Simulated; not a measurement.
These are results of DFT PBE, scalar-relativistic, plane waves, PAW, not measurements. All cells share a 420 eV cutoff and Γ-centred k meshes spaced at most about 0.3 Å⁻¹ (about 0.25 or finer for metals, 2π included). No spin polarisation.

All energies are static (0 K, no zero-point motion).

Question: Order these relaxed structures of ZnSn2N2 by energy, lowest first, with the energy over the lowest of them.
A.

```cif
data_structure
_symmetry_space_group_name_H-M 'Pm'
_symmetry_Int_Tables_number 6
_cell_length_a 5.3234
_cell_length_b 6.7300
_cell_length_c 5.7699
_cell_angle_alpha 90.000
_cell_angle_beta 115.314
_cell_angle_gamma 90.000
_cell_volume 186.86
loop_
_atom_site_label
_atom_site_type_symbol
_atom_site_symmetry_multiplicity
_atom_site_Wyckoff_symbol
_atom_site_fract_x
_atom_site_fract_y
_atom_site_fract_z
_atom_site_occupancy
Zn1 Zn 1 b 0.61591 0.50000 0.19009 1
Zn2 Zn 1 a 0.50396 0.00000 0.39188 1
Sn1 Sn 1 b 0.06371 0.50000 0.98732 1
Sn2 Sn 1 a 0.99686 0.00000 0.99500 1
Sn3 Sn 2 c 0.14233 0.24693 0.52487 1
N1 N 1 b 0.91394 0.50000 0.57667 1
N2 N 1 a 0.90082 0.00000 0.59561 1
N3 N 2 c 0.86073 0.72718 0.10685 1
```

B.

```cif
data_structure
_symmetry_space_group_name_H-M 'R-3m:H'
_symmetry_Int_Tables_number 166
_cell_length_a 4.4230
_cell_length_b 4.4230
_cell_length_c 17.0921
_cell_angle_alpha 90.000
_cell_angle_beta 90.000
_cell_angle_gamma 120.000
_cell_volume 289.58
loop_
_atom_site_label
_atom_site_type_symbol
_atom_site_symmetry_multiplicity
_atom_site_Wyckoff_symbol
_atom_site_fract_x
_atom_site_fract_y
_atom_site_fract_z
_atom_site_occupancy
Zn1 Zn 3 a 0.00000 0.00000 0.00000 1
Sn1 Sn 6 c 0.00000 0.00000 0.76568 1
N1 N 6 c 0.00000 0.00000 0.89065 1
```

C.

```cif
data_structure
_symmetry_space_group_name_H-M 'P4/mmm'
_symmetry_Int_Tables_number 123
_cell_length_a 4.5393
_cell_length_b 4.5393
_cell_length_c 5.6091
_cell_angle_alpha 90.000
_cell_angle_beta 90.000
_cell_angle_gamma 90.000
_cell_volume 115.58
loop_
_atom_site_label
_atom_site_type_symbol
_atom_site_symmetry_multiplicity
_atom_site_Wyckoff_symbol
_atom_site_fract_x
_atom_site_fract_y
_atom_site_fract_z
_atom_site_occupancy
Zn1 Zn 1 b 0.00000 0.00000 0.50000 1
Sn1 Sn 1 a 0.00000 0.00000 0.00000 1
Sn2 Sn 1 c 0.50000 0.50000 0.00000 1
N1 N 2 f 0.00000 0.50000 0.00000 1
```

Answer: A (0 meV/atom), B (234 meV/atom), C (544 meV/atom). Forms: A Pm; B R-3m; C P4/mmm. Counting N atoms around Sn and Zn (those within 1.25 times the shortest such distance or 1.15 times the sum of covalent radii, 1.27 where that leaves under three; a plus sign parts nearer from farther groups; the shortest distance is added where it exceeds 1.18 times the sum of covalent radii; a slash parts the counts of unlike sites): A has Zn 1/3, Sn 3; B has Zn 2, Sn 1+3; C has Zn 8 from 3.6 Å, Sn 4. Origin: A, invented, then shaken at random and relaxed again; B and C, invented. The lowest form computed isn't among them: it has space group R-3m (No. 166), 19.2 Å³/atom and lies 71 meV/atom below the best shown. Even the lowest of the cells shown lies +0.31 eV/atom against the elements.

Cells relaxed within their symmetry can be saddle points. Some structure types and database cells were kept out of the candidates from the start, so a known form may be missing.
